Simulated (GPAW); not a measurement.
Write an ASE script for GPAW 26.7.0 that does the following.

```yaml
Task: density of states
Functional: r2SCAN
Potentials_or_basis: GPAW PAW data sets (gpaw-data 1.2.1)
Cutoff: 600 eV
Basis: pw
k_mesh: 7 × 7 × 7
Occupations: fermi-dirac, width 0.05 eV
Spin: collinear spin, ferromagnetic start
Starting_moments: "[2.0, 0.0] μB"
Hubbard_terms: V d U = 5 eV
Maxiter: 150
k_mesh_for_the_DOS: 10 × 10 × 10
Dos_width: 0.1 eV
```

The system is VAs.

```
V As
1.0
     3.06811    0.00000    0.00000
     0.00000    3.06811    0.00000
     0.00000    0.00000    3.06811
V As
1 1
Direct
  0.00000 0.00000 0.00000
  0.50000 0.50000 0.50000
```

The cell was built by a generator and needn't be a form met in nature.

One way to write it, as run:

run.py

```python
import numpy as np
from ase import Atoms
from ase.dft.bandgap import bandgap
from ase.io import write
from ase.units import GPa
from gpaw import GPAW, PW

atoms = Atoms(['V', 'As'],
              cell=[[3.06811, 0.0, 0.0],
                    [0.0, 3.06811, 0.0],
                    [0.0, 0.0, 3.06811]],
              scaled_positions=[[0.0, 0.0, 0.0],
                                [0.5, 0.5, 0.5]],
              pbc=True)
atoms.set_initial_magnetic_moments([2.0, 0.0])

calc = GPAW(mode=PW(600),
            xc='MGGA_X_R2SCAN+MGGA_C_R2SCAN',
            kpts={'size': (7, 7, 7), 'gamma': True},
            occupations={'name': 'fermi-dirac', 'width': 0.05},
            setups={'V': ':d,5.0'},
            nbands=19,
            convergence={'density': 1e-05, 'energy': 1e-05},
            maxiter=150,
            txt='gpaw.txt')
atoms.calc = calc
energy = atoms.get_potential_energy()
forces = atoms.get_forces()
stress = atoms.get_stress()
calc.write('gs.gpw')
write('result.traj', atoms)
print(f'Energy: {energy:.6f} eV')
print('Forces (eV/A):')
print(forces.round(4))
print('Stress (GPa):', (stress / GPa).round(3))
print('Moments:', calc.get_magnetic_moments().round(3))
print('Fermi level:', round(calc.get_fermi_level(), 4), 'eV')
print(f'Gap: {bandgap(calc)[0]:.4f} eV, direct: {bandgap(calc, direct=True)[0]:.4f} eV')

dense = calc.fixed_density(kpts={'size': (10, 10, 10), 'gamma': True}, update_fermi_level=True,
                           nbands=28, convergence={'bands': 'CBM+6.0', 'eigenstates': 1e-6}, txt='dos.txt')
ef = dense.get_fermi_level()
dos = dense.dos(shift_fermi_level=False)
energies = np.linspace(ef - 14, ef + 6, 401)
spins = [0, 1]
columns = [energies] + [dos.raw_dos(energies, spin=s, width=0.1) for s in spins]
for symbol, l in [('As', 0), ('As', 1), ('As', 2), ('V', 0), ('V', 1), ('V', 2)]:
    for s in spins:
        columns.append(sum(dos.raw_pdos(energies, a=a.index, l=l, spin=s, width=0.1)
                           for a in atoms if a.symbol == symbol))
np.savetxt('dos.dat', np.array(columns).T, fmt='%.4f')
print('Fermi level on the dense mesh:', round(ef, 4), 'eV')
```

Potentials or basis: GPAW PAW data sets (gpaw-data 1.2.1), pw.

Run with:

```console
$ OMP_NUM_THREADS=1 python run.py
```

Results of the run:

```json
{
 "Pressure": "31.4 GPa",
 "Band gap on the k mesh": "none (metal or under the smearing width)",
 "Net moment": "2.95 μB per cell",
 "Site moments": "V +2.75; As -0.21 μB",
 "Density of states at the Fermi level": "0.65 states/eV per cell"
}
```

Caveat: the pressure on the cell as given is tens of GPa; the PAW data sets were made with another functional, which shifts forces and pressure a little; the U is typed as a test and isn't derived for this compound.

Wall time 2.1 min on 1 thread of Arm Neoverse V1, with other jobs on the host, peak memory 0.33 GiB.
